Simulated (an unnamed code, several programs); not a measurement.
Ca₂TeSe as one 4-atom ordering (P4/mmm) on the rocksalt lattice, relaxed with PBE in the unnamed code (plane waves, PAW): the symmetry is P4/mmm (No. 123, tetragonal); conventional cell a = 4.380 Å, c = 6.194 Å, 29.71 Å³ an atom. Se has 6 Ca at 3.10 Å; Ca has 2 Se at 3.10 Å and 4 Te at 3.10 Å; Te has 6 Ca at 3.10 Å; Ca has 2 Te at 3.10 Å and 4 Se at 3.10 Å. The cell was then scaled with its shape and fractional coordinates held, which makes it stiffer than a relaxed compression. The structure was generated, not taken from experiment, and needn't be the ground state; spin polarisation is off.

```
V (Å³/atom)  E (meV/atom)
     27.932         15.11
     29.714          0.00
     30.606          3.41
     31.497         12.76
```

Task: Pass a cubic E = c₀ + c₁u + c₂u² + c₃u³, with u = V − 29.937 Å³, through these points.

Result: c₀ = 0.24, c₁ = +2.022, c₂ = 4.225, c₃ = -0.2410 (meV and Å³).

Task: Where is the minimum, and what bulk modulus follows?

Result: dE/du = 0 at u = -0.235, so V₀ = 29.70 Å³. B = V₀ d²E/dV² = 29.70 × (2c₂ + 6c₃u) = 29.70 × 8.789 = 261 meV/Å³, and 1 meV/Å³ is 0.16022 GPa: 42 GPa. A third-order Birch-Murnaghan fit to all five points gives 29.70 Å³ and 42 GPa.

Task: Predict the energy and the pressure at the withheld volume, 28.823 Å³.

Result: With u = -1.114: E ≈ 3.56 meV and P = −dE/dV ≈ +1.33 GPa. The run gives 3.52 meV and, from its stress, +1.32 GPa.

Cost: 5 of the runs behind this (PBE single point; inputs of 4 atoms) needed 2.8 to 3 s of wall time each (median 3 s), on 2 threads of Arm Neoverse V2. Launch command: `dft run input.yaml --threads 2 --pin off --max-ram 2764MiB --backend cpu --events-out ev --progress --plain --runs-dir out`. The hosts were shared with other jobs. The unnamed code was a development build.
